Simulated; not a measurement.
A relaxation computed with an electronic-structure code, from input to last step.

```yaml
crystal:
  lattice:
    - [-6.0947149111, -5.9957399954, 0.028025364]
    - [-0.0300703869, 5.9977850183, 6.2314981895]
    - [-6.089678663, 6.0187291113, -6.2223718955]
  atoms:
    - { symbol: Se, position: [0.3319131007, 0.1695151701, 0.9093338357] }
    - { symbol: Se, position: [0.8370732983, 0.1704519772, 0.9121941441] }
    - { symbol: Se, position: [0.6671258018, 0.3371583622, 0.5871332978] }
    - { symbol: Se, position: [0.1657005315, 0.3334063875, 0.5846913489] }
    - { symbol: Se, position: [0.500516614, 0.4972167903, 0.2490859376] }
    - { symbol: Se, position: [0.9967322072, 0.4982532412, 0.249767106] }
    - { symbol: Se, position: [0.3377126327, 0.6731166854, 0.906585121] }
    - { symbol: Se, position: [0.8391462385, 0.6741390269, 0.9447986755] }
    - { symbol: Se, position: [0.6667971949, 0.8161443528, 0.5866893656] }
    - { symbol: Se, position: [0.1525132538, 0.8180956531, 0.5842936619] }
    - { symbol: Se, position: [0.5042145907, 0.0057410336, 0.2369443869] }
    - { symbol: Se, position: [0.0010519781, 0.0068216294, 0.2485673905] }
    - { symbol: Ag, position: [0.5028180834, 0.0058914019, 0.9831822861] }
    - { symbol: Ag, position: [0.8161451858, 0.1501856733, 0.6618816055] }
    - { symbol: Ag, position: [0.3308036838, 0.1507096325, 0.6580399212] }
    - { symbol: Ag, position: [0.491966723, 0.4999014988, 0.9918570934] }
    - { symbol: Ag, position: [0.0122416008, 0.4993053918, 0.9914693975] }
    - { symbol: Ag, position: [0.836086892, 0.6651581852, 0.6965559602] }
    - { symbol: Ag, position: [0.6513094014, 0.8385324228, 0.3422564395] }
    - { symbol: Ag, position: [0.1842936126, 0.8473317153, 0.3381129629] }
    - { symbol: Sn, position: [0.0072908444, 0.012285506, 0.9882162072] }
    - { symbol: Sn, position: [0.6572802147, 0.3127973171, 0.3462932385] }
    - { symbol: Sn, position: [0.167444727, 0.3348404935, 0.33715259] }
    - { symbol: Sn, position: [0.3418839372, 0.681964852, 0.6634548194] }
  symmetry: { detect: false }
basis:
  ecutwfc: 420
kpoints:
  mp_grid: { grid: [3, 3, 2] }
hamiltonian:
  xc: pbe
scf:
  occupations: { method: gaussian, width: 0.1 }
  lower_state_search: "off"
output:
  forces: true
  stress: true
  eigenvalues: true
relax:
  adjacent_minimum: "off"
  f_tol: 0.04
  max_steps: 25
  cell: { stress_tol: 0.3 }
```

```bash
dft run input.yaml --threads 4 --pin off --max-ram 9216MiB --backend cpu --events-out ev --progress --plain --runs-dir out
```

Method: DFT PBE, scalar-relativistic, plane waves, PAW.

Of 4 frames 3 are shown, positions in Å and forces in eV/Å; the SCF threshold varies from step to step. Steps run on the plane waves of an earlier cell, with a Pulay correction in the pressure. The basis is chosen afresh for the last frame, the zero of the energies, and at times for earlier ones too; energy and pressure can step there, also at an unchanged geometry. Where two frames share a geometry here, they differ by under 2 meV/atom and 0.3 GPa.

```xyz
24
Lattice="-6.0947 -5.9957 0.0280 -0.0301 5.9978 6.2315 -6.0897 6.0187 -6.2224" Properties=species:S:1:pos:R:3:forces:R:3 pbc="T T T" step=1 free_energy_over_end_meV_per_atom=0.80 pressure_GPa=0.10
Se   -7.5656    4.4997   -4.5926    0.0096    0.0214    0.0456
Se  -10.6618    1.4937   -4.5904    0.0025   -0.0482    0.0281
Se   -7.6515    1.5561   -1.5337   -0.0415    0.0472   -0.0396
Se   -4.5805    4.5253   -1.5559    0.0287    0.0205   -0.0020
Se   -4.5823    1.4804    1.5625   -0.0151    0.0233   -0.0646
Se   -7.6108   -1.4845    1.5787   -0.0347    0.0425   -0.0308
Se   -7.5993    7.4689   -1.4371   -0.0168    0.0492   -0.0352
Se  -10.8881    4.6985   -1.6545    0.0574    0.0102    0.0171
Se   -7.6612    4.4282    1.4539    0.0064    0.0321    0.0317
Se   -4.5123    7.5090    1.4665   -0.0205   -0.0157    0.0000
Se   -4.5161   -1.5626   -1.4244    0.0350    0.0126   -0.0175
Se   -1.5203    1.5307   -1.5041    0.0073    0.0111   -0.0506
Ag   -9.0520    2.9381   -6.0669   -0.0107   -0.0007   -0.0565
Ag   -9.0093   -0.0089   -3.1597    0.0193   -0.0211    0.0146
Ag   -6.0279    2.8811   -3.1462   -0.0255   -0.0326    0.0155
Ag   -9.0535    6.0183   -3.0428    0.0020   -0.0193   -0.0080
Ag   -6.1274    8.8887   -3.0575   -0.0357   -0.0151   -0.0035
Ag   -9.3575    3.1689   -0.1659    0.0016   -0.0054   -0.0344
Ag   -6.0790    3.1842    3.1139   -0.0238   -0.0374    0.0018
Ag   -3.2077    6.0121    3.1814    0.0105   -0.0319   -0.0079
Sn   -6.0627    5.9778   -6.0723   -0.0276    0.0463   -0.0355
Sn   -6.1242    0.0195   -0.1871    0.0293   -0.0357    0.1065
Sn   -3.0837    3.0336   -0.0066    0.0020   -0.0094    0.0966
Sn   -6.1444    6.0336    0.1310    0.0402   -0.0440    0.0285
24
Lattice="-6.1119 -6.0569 0.0022 0.0027 6.0524 6.2187 -6.0829 6.0292 -6.1988" Properties=species:S:1:pos:R:3:forces:R:3 pbc="T T T" step=2 free_energy_over_end_meV_per_atom=0.25 pressure_GPa=-0.02
Se   -7.5545    4.5012   -4.5869    0.0097    0.0203   -0.0079
Se  -10.6622    1.4426   -4.5918   -0.0188   -0.0102   -0.0174
Se   -7.6520    1.5324   -1.5323   -0.0002    0.0064   -0.0187
Se   -4.5538    4.5240   -1.5489   -0.0160    0.0241   -0.0135
Se   -4.5846    1.4829    1.5376    0.0023   -0.0223    0.0774
Se   -7.6270   -1.5014    1.5527    0.0366   -0.0154    0.0762
Se   -7.5751    7.4999   -1.4461    0.0089   -0.0173    0.0083
Se  -10.8606    4.6961   -1.6658    0.0012    0.0074    0.0146
Se   -7.6385    4.4440    1.4451   -0.0098    0.0214   -0.0111
Se   -4.4975    7.5426    1.4581   -0.0123    0.0068   -0.0049
Se   -4.5245   -1.5896   -1.4364    0.0087    0.0066    0.0050
Se   -1.5371    1.5429   -1.5266    0.0328    0.0017    0.0277
Ag   -9.0527    2.9205   -6.0610   -0.0035    0.0056   -0.0085
Ag   -9.0021   -0.0488   -3.1499    0.0136   -0.0089    0.0290
Ag   -6.0302    2.8685   -3.1300   -0.0195   -0.0092    0.0204
Ag   -9.0329    6.0335   -3.0454    0.0115   -0.0138    0.0121
Ag   -6.1014    8.9377   -3.0461    0.0011    0.0103    0.0022
Ag   -9.3384    3.1628   -0.1751    0.0094   -0.0035   -0.0088
Ag   -6.0615    3.1888    3.1004   -0.0182   -0.0229    0.0269
Ag   -3.1873    6.0466    3.1685   -0.0107   -0.0056    0.0102
Sn   -6.0657    6.0103   -6.0658    0.0097   -0.0186   -0.0112
Sn   -6.1191   -0.0077   -0.1711   -0.0061    0.0262   -0.0854
Sn   -3.0652    3.0430    0.0226   -0.0230    0.0024   -0.0860
Sn   -6.1157    6.0475    0.1252   -0.0075    0.0085   -0.0367
24
Lattice="-6.1139 -6.0883 -0.0035 0.0131 6.0790 6.1982 -6.0779 6.0477 -6.1808" Properties=species:S:1:pos:R:3:forces:R:3 pbc="T T T" step=4 free_energy_over_end_meV_per_atom=0.00 pressure_GPa=-0.03
Se   -7.5442    4.5104   -4.5841   -0.0042    0.0075   -0.0105
Se  -10.6534    1.4253   -4.5899   -0.0094    0.0092   -0.0150
Se   -7.6531    1.5349   -1.5359    0.0027   -0.0036    0.0022
Se   -4.5541    4.5399   -1.5536   -0.0006    0.0053   -0.0197
Se   -4.5814    1.4836    1.5465   -0.0041   -0.0099    0.0107
Se   -7.6198   -1.5197    1.5496    0.0171   -0.0017    0.0184
Se   -7.5636    7.5283   -1.4530    0.0071   -0.0210    0.0033
Se  -10.8378    4.6983   -1.6719   -0.0168    0.0049   -0.0073
Se   -7.6260    4.4665    1.4345   -0.0034   -0.0038   -0.0109
Se   -4.4935    7.5714    1.4472    0.0106    0.0019    0.0021
Se   -4.5265   -1.5940   -1.4384   -0.0020    0.0124    0.0113
Se   -1.5356    1.5459   -1.5139    0.0107    0.0047   -0.0190
Ag   -9.0524    2.9267   -6.0526   -0.0108    0.0071    0.0034
Ag   -8.9961   -0.0616   -3.1348    0.0012   -0.0061    0.0180
Ag   -6.0338    2.8728   -3.1199   -0.0070    0.0011    0.0063
Ag   -9.0120    6.0422   -3.0391    0.0080   -0.0004    0.0043
Ag   -6.0803    8.9679   -3.0405    0.0042    0.0137   -0.0073
Ag   -9.3231    3.1672   -0.1768    0.0100   -0.0032    0.0082
Ag   -6.0678    3.1932    3.1001   -0.0093   -0.0227    0.0147
Ag   -3.1786    6.0751    3.1571    0.0012   -0.0047   -0.0048
Sn   -6.0543    6.0230   -6.0561    0.0086   -0.0082    0.0198
Sn   -6.1178   -0.0054   -0.1766    0.0025    0.0006   -0.0137
Sn   -3.0697    3.0555    0.0225   -0.0016    0.0020   -0.0050
Sn   -6.1063    6.0714    0.1133   -0.0148    0.0151   -0.0095
```

Time: 4.1 min on 4 threads of Arm Neoverse V2, on a shared host, peak memory 3.7 GiB.

The k mesh is coarse.